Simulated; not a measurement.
Level of theory: DFT PBE, scalar-relativistic, plane waves, PAW. All cells share a 420 eV cutoff and Γ-centred k meshes spaced at most about 0.3 Å⁻¹ (about 0.25 or finer for metals, 2π included). No spin polarisation in the final relaxations.

These are static total energies at zero pressure. All come from trial cells, and lower structures may exist.

**Question.** Order these relaxed structures of ZnSnN by energy, lowest first, with the energy over the lowest of them.
A. Space group P4/mmm (No. 123), tetragonal, a = 3.016 Å, c = 5.140 Å. Around Zn lie 4 N at 2.13 Å, 4 Zn at 3.02 Å and 8 Sn at 3.34 Å; around Sn lie 2 N at 2.57 Å, 4 Sn at 3.02 Å and 8 Zn at 3.34 Å; N has 4 Zn at 2.13 Å and 2 Sn at 2.57 Å.
B. Space group P2 (No. 3), monoclinic, a = 3.351 Å, b = 4.563 Å, c = 3.383 Å, β = 102.9°. Zn is surrounded by 2 N at 1.99 Å; Sn has 2 N at 2.21 Å; N is surrounded by 2 Zn at 1.99 Å and 2 Sn at 2.21 Å.
C. Space group P-6m2 (No. 187), hexagonal, a = 3.407 Å, c = 4.955 Å. Zn is surrounded by 3 N at 1.97 Å and 6 Sn at 3.16 Å; Sn is surrounded by 6 N at 3.16 Å, 6 Zn at 3.16 Å and 6 Sn at 3.41 Å; N has 3 Zn at 1.97 Å and 6 Sn at 3.16 Å.
D. Space group P4/mmm (No. 123), tetragonal, a = 3.873 Å, c = 3.660 Å. Zn is surrounded by 2 N at 1.83 Å; Sn has 4 N at 2.74 Å; N has 2 Zn at 1.83 Å and 4 Sn at 2.74 Å.

**Answer.** B (0 meV/atom), A (178 meV/atom), C (212 meV/atom), D (231 meV/atom). Forms: B P2; A P4/mmm; C P-6m2; D P4/mmm. Counting N atoms around Sn and Zn (those within 1.25 times the shortest such distance or 1.15 times the sum of covalent radii; the shortest distance is added where it is long for a bond): B has Zn 2, Sn 2; A has Zn 4, Sn 2 from 2.6 Å; C has Zn 3, Sn 6 from 3.2 Å; D has Zn 2, Sn 4 from 2.7 Å. Even the lowest lies +0.25 eV/atom against the elements.

In P2, P4/mmm at 15.6 Å³/atom, P-6m2, P4/mmm at 18.3 Å³/atom an odd number of electrons in the primitive cell allows no gap without spin; a larger cell or a magnetic state could open one. Cells relaxed within their symmetry can be saddle points. The P2 cell of ZnSnN came from shaking the P4/mmm one. Some structure types and database cells were kept out of the candidates from the start, so a known form may be missing.

Cost: 4 of the runs behind this (PBE cell relaxation; inputs of 3 atoms) took 95 s to 11 min of wall time each, on one thread of AMD EPYC (Zen 3). Launch command: `dft run input.yaml --threads 1 --pin off --max-ram 2560MiB --backend cpu --events-out ev --progress --plain --runs-dir out`. The hosts were shared, and the program was a development build.
